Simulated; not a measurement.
# Pressure against volume in Sn5As

The structure comes from a proposed guess, relaxed at this level; another structure or a mixture of phases may lie lower.

Computed with DFT PBE, scalar-relativistic, plane waves, PAW. Cutoff 420 eV, Γ-centred 6×6×4 mesh (6-atom cell), Gaussian smearing of 0.10 eV, no spin polarisation.

```yaml
crystal:
  lattice:
    - [4.73157, 0.00000, 0.00000]
    - [-2.36578, 4.09766, 0.00000]
    - [0.00000, 0.00000, 10.94022]
  atoms:
    - { symbol: Sn, position: [0.66667, 0.33333, 0.67068] }
    - { symbol: Sn, position: [0.66667, 0.33333, 0.93632] }
    - { symbol: Sn, position: [0.00000, 0.00000, 0.24041] }
    - { symbol: Sn, position: [0.33333, 0.66667, 0.32237] }
    - { symbol: Sn, position: [0.33333, 0.66667, 0.58645] }
    - { symbol: As, position: [0.00000, 0.00000, 0.99378] }
```

The cell was set to several volumes, with shape and atoms relaxed at each where symmetry leaves them free. Pressure is positive in compression, and energies count from the lowest row. No row has a gap on its mesh.

| row | V (Å³/atom) | P (GPa) | ΔE (meV/atom) |
| --- | --- | --- | --- |
| 1 | 31.110 | 5.72 | 67.7 |
| 2 | 32.170 | ? | ? |
| 3 | 33.231 | 2.40 | 15.0 |
| 4 | 34.292 | 1.10 | 3.5 |
| 5 | 35.352 | -0.02 | 0.0 |
| 6 | 36.413 | -0.98 | 3.4 |
| 7 | 37.473 | -1.79 | 12.6 |
| 8 | 38.887 | -2.69 | 32.7 |

Question: Find B = −V·ΔP/ΔV from rows 4 and 6 and from rows 1 and 3, and from the two its slope B′ and its value B0 at zero pressure.

Answer: Rows 4 and 6 give −(34.292 + 36.413)/2 × (-0.98 − (1.10))/(36.413 − 34.292) = 34.7 GPa at a mean pressure of 0.06 GPa. Rows 1 and 3 give −(31.110 + 33.231)/2 × (2.40 − (5.72))/(33.231 − 31.110) = 50.4 GPa at a mean pressure of 4.06 GPa. So B′ = (50.4 − 34.7)/(4.06 − (0.06)) = 3.92 and B0 = 34.7 − 3.92 × (0.06) = 34.5 GPa. A third-order Birch–Murnaghan fit to all the energies gives B0 = 34.5 GPa and B′ = 4.1.

Question: Estimate the pressure and energy of row 2.

Answer: From row 5, V0 = 35.352 × (1 + (-0.02)/34.5) = 35.332 Å³/atom. Murnaghan's form P = (B0/B′)·[(V0/V)^B′ − 1] gives (34.5/3.92) × [(35.332/32.170)^3.92 − 1] = 3.91 GPa; the computed pressure is 3.93 GPa, so the estimate is off by -0.02 GPa. The work of compression from row 3, with the mean of the two pressures, gives ΔE = 15.0 + (3.91 + 2.40)/2 × (33.231 − 32.170)/160.2 × 1000 = 35.9 meV/atom (1 eV/Å³ = 160.2 GPa); the computed value is 35.9 meV/atom.

The cell is a metal run without spin; a magnetic state may lie lower. All volumes keep the k mesh of the relaxed cell. A later test with randomly moved atoms came back to the same energy, though modes that don't fit the test's cell weren't probed.

Wall times with 6 atoms in the input, where recorded: PBE cell relaxation (2 runs), 25 to 90 s each; PBE fixed-volume relaxation (7 runs), 90 s to 2.2 min each. They ran on one thread of Intel Xeon at 2.7 GHz. Launch command: `dft run input.yaml --threads 1 --pin off --max-ram 2560MiB --backend cpu --events-out ev --progress --plain --runs-dir out`. The times give a sense of scale, and aren't a controlled comparison. The hosts were shared, and the program was a development build.
